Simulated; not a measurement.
**Energy ranking of CaDyAs3 structures**

Level of theory: DFT PBE, scalar-relativistic, plane waves, PAW, and for the lanthanide a 4f-in-core norm-conserving potential. Settings: cutoff 630 eV, Γ-centred meshes spaced at most about 0.3 Å⁻¹, and about 0.25 Å⁻¹ or finer for metals (2π included), Gaussian smearing. No spin polarisation.

The zero of energy is the elements' standard structures at the same level; no fitted shifts are applied.

Temperature and zero-point effects are left out. Larger cells and other orderings weren't all tried, so the list isn't exhaustive. The reference form of As is held partly by dispersion forces, which this level lacks.

Invented guesses were relaxed alike, and ends that match in structure were merged. ΔE counts from the first row. Coordination counts As atoms around Ca and Dy (those within 1.25 times the shortest such distance or 1.15 times the sum of covalent radii, 1.27 where that leaves under three; a plus sign parts nearer from farther groups; the shortest distance is added where it exceeds 1.18 times the sum of covalent radii). The ends were matched against large subsets of the Crystallography Open Database and the Materials Project, so a missing match doesn't prove that a structure is unreported.

| # | reached from | type and space group | atoms | Å³/atom | coordination | ΔE (meV/atom) | gap on mesh (eV) | in databases |
| --- | --- | --- | --- | --- | --- | --- | --- | --- |
| 1 | random cell | P4mm (No. 99) | 5 | 32.1 | Ca 2+4, Dy 4 | 0 | 0.00 | no match |
| 2 | ScRu3C type (Pm-3m) | cubic perovskite, Pm-3m (No. 221) | 5 | 30.9 | Ca 12 from 3.8 Å, Dy 6 | 195 | 0.00 | no match |
| 3 | Yb3PbO type (Pm-3m) | cubic perovskite, Pm-3m (No. 221) | 5 | 27.8 | Ca 6, Dy 12 | 614 | 0.00 | no match |
| 4 | random cell | P-6m2 (No. 187) | 5 | 41.0 | Ca 3, Dy 2 | 652 | 0.00 | no match |

The lowest: Space group P4mm (No. 99), tetragonal, a = 5.340 Å, c = 5.632 Å. Around Ca lie 1 As at 2.70 Å, 1 As at 2.93 Å and 4 As at 3.23 Å; around Dy lie 4 As at 2.80 Å; As on a site of symmetry 4mm has 1 Ca at 2.70 Å, 4 As at 2.81 Å and 1 Ca at 2.93 Å; As on a site of symmetry 2mm has 2 Dy at 2.80 Å, 2 As at 2.81 Å and 2 Ca at 3.23 Å. Its energy over the elements is −0.45 eV/atom. A negative formation energy is needed for stability but isn't enough: competing phases decide. An observed structure of this formula, if there is one, may be missing.

```
Ca Dy As
1.0
     5.33980    0.00000    0.00000
     0.00000    5.33980    0.00000
     0.00000    0.00000    5.63195
Ca Dy As
1 1 3
Cartesian
  2.6699 2.6699 2.2366
  0.0000 0.0000 5.1875
  2.6699 2.6699 5.1648
  2.6699 0.0000 0.4155
  0.0000 2.6699 0.4155
```

The second: Space group Pm-3m (No. 221), cubic, a = 5.364 Å. Ca is surrounded by 12 As at 3.79 Å; Dy has 6 As at 2.68 Å; As is surrounded by 2 Dy at 2.68 Å, 4 Ca at 3.79 Å and 8 As at 3.79 Å. Counting As atoms around Ca and Dy, the first has Ca 2+4, Dy 4 and the second has Ca 12 from 3.8 Å, Dy 6. Cells relaxed within their symmetry can be saddle points. Some types were kept out of the candidates beforehand, so the set may lack a known form.

The lanthanide is trivalent by construction, without f bands, f moments or other valences. The reference runs of the other elements, and any phases without the lanthanide, used 420 eV, which shifts energies against them by under 10 meV/atom. The lanthanide's reference is the lowest of its hcp, dhcp and fcc cells.
